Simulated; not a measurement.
Input of a run:

Contents of input.yaml:

```yaml
crystal:
  lattice:
    - [2.73593, 0.0, 0.0]
    - [0.0, 2.73593, 0.0]
    - [0.0, 0.0, 2.73593]
  atoms:
    - { symbol: B, position: [0.5, 0.5, 0.5] }
    - { symbol: Ir, position: [0.0, 0.0, 0.0] }
hamiltonian:
  xc: lda
  pseudopotentials: { kind: paw }
  hubbard: { sites: [{ species: Ir, l: d, u_eff: 6.0 }] }
kpoints:
  mp_grid: { grid: [10, 10, 10] }
scf:
  occupations: { method: fermi_dirac, width: 0.05 }
output:
  forces: true
  stress: true
  eigenvalues: true
  write_density: true
  write_potential: true
  elf: true
  volumetric_format: npy
relax:
  f_tol: 0.01
  max_steps: 40
  cell: { stress_tol: 0.05 }
```

Potentials or basis: built-in PAW.

Launch:

```sh
$ dft run input.yaml --threads 2 --pin off --max-ram 5632MiB --backend cpu --events-out ev --progress --plain --runs-dir out
```

Estimate the relaxed volume.

9.86 Å³/atom.

What does it give for the relaxed cell?

a = 2.702 Å, b = 2.702 Å, c = 2.702 Å, α = 90.00°, β = 90.00°, γ = 90.00°.

The path:
```csv
step,energy change (eV),largest force (eV/Å),volume (Å³)
1,0.0000,0.0000,20.48
2,-0.0207,0.0000,19.29
3,-0.0320,0.0000,19.75
4,-0.0321,0.0000,19.73
5,-0.0315,0.0000,19.73
```

Caveat: the plane-wave basis is chosen anew once the cell has moved, so the energies of steps on either side of that aren't comparable; U without spin polarisation on a metal has little footing; the PAW data sets come from PBE, with cores solved anew for the run's functional, which leaves a small shift of forces and pressure; the U is typed as a test and isn't derived for this compound. Spin-orbit coupling is left out, which matters for the levels of Ir.

Time and hardware: the LDA+U cell relaxation behind this (2 atoms in its input) took 4.7 s of wall time on 2 threads of Arm Neoverse V2, with a peak memory of 0.3 GiB. The host was shared with other jobs. The program was a development build.
